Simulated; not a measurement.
Theory: DFT PBE, scalar-relativistic, plane waves, PAW. Settings: cutoff 420 eV, Γ-centred meshes spaced at most about 0.3 Å⁻¹, and about 0.25 Å⁻¹ or finer for metals (2π included), Gaussian smearing. No spin polarisation.

All energies are static (0 K, no zero-point motion).

Compare these two cells of Si2Bi2Te, each relaxed at this level.

A.

```
Si Bi Te
1.0
     3.88990    0.00000    0.00000
    -1.94495    3.36875    0.00000
     0.00000    0.00000   10.14634
Si Bi Te
2 2 1
Direct
  0.66667 0.33333 0.45174
  0.33333 0.66667 0.54826
  0.66667 0.33333 0.77482
  0.33333 0.66667 0.22518
  0.00000 0.00000 0.00000
```

B.

```
Si Bi Te
1.0
    -1.92988    1.92988    8.62204
     1.92988   -1.92988    8.62204
     1.92988    1.92988   -8.62204
Si Bi Te
2 2 1
Direct
  0.75000 0.25000 0.50000
  0.25000 0.75000 0.50000
  0.61430 0.61430 0.00000
  0.38570 0.38570 0.00000
  0.00000 0.00000 0.00000
```

Question: Which would you expect to be lower, and how large is the difference?

Answer: A is lower, by 57 meV/atom. A has space group P-3m1 (No. 164), 26.6 Å³/atom and no gap on its mesh; B has space group I4/mmm (No. 139), 25.7 Å³/atom and no gap. Counting Si or Te atoms around Bi (for each partner element, those within 1.25 times its shortest distance or 1.15 times the sum of covalent radii, where it is the nearest in units of that sum or under 1.3), A has Bi 7 and B has Bi 8. A holds Si–Si nets (shortest 2.45 Å); in B the shortest Si–Si distance is 2.73 Å, near bonding range too. The lower one is the more open, so pressure narrows the difference. Even the lower one lies +0.23 eV/atom against the reference forms of the elements (uncorrected), so neither is stable at this level. In A, Si has 3 Si at 2.45 Å and 4 Bi at 3.21–3.28 Å; Bi has 3 Te at 3.20 Å, 4 Si at 3.21–3.28 Å and 6 Bi at 3.89 Å; Te is surrounded by 6 Bi at 3.20 Å and 6 Te at 3.89 Å. In B, around Si lie 4 Si at 2.73 Å and 4 Bi at 3.03 Å; around Bi lie 4 Si at 3.03 Å, 4 Te at 3.37 Å and 5 Bi at 3.86–3.94 Å; Te has 8 Bi at 3.37 Å and 4 Te at 3.86 Å. Both come from invented guesses.

These runs have no spin–orbit coupling, which can matter for Bi and Te. Cells relaxed within their symmetry can be saddle points.
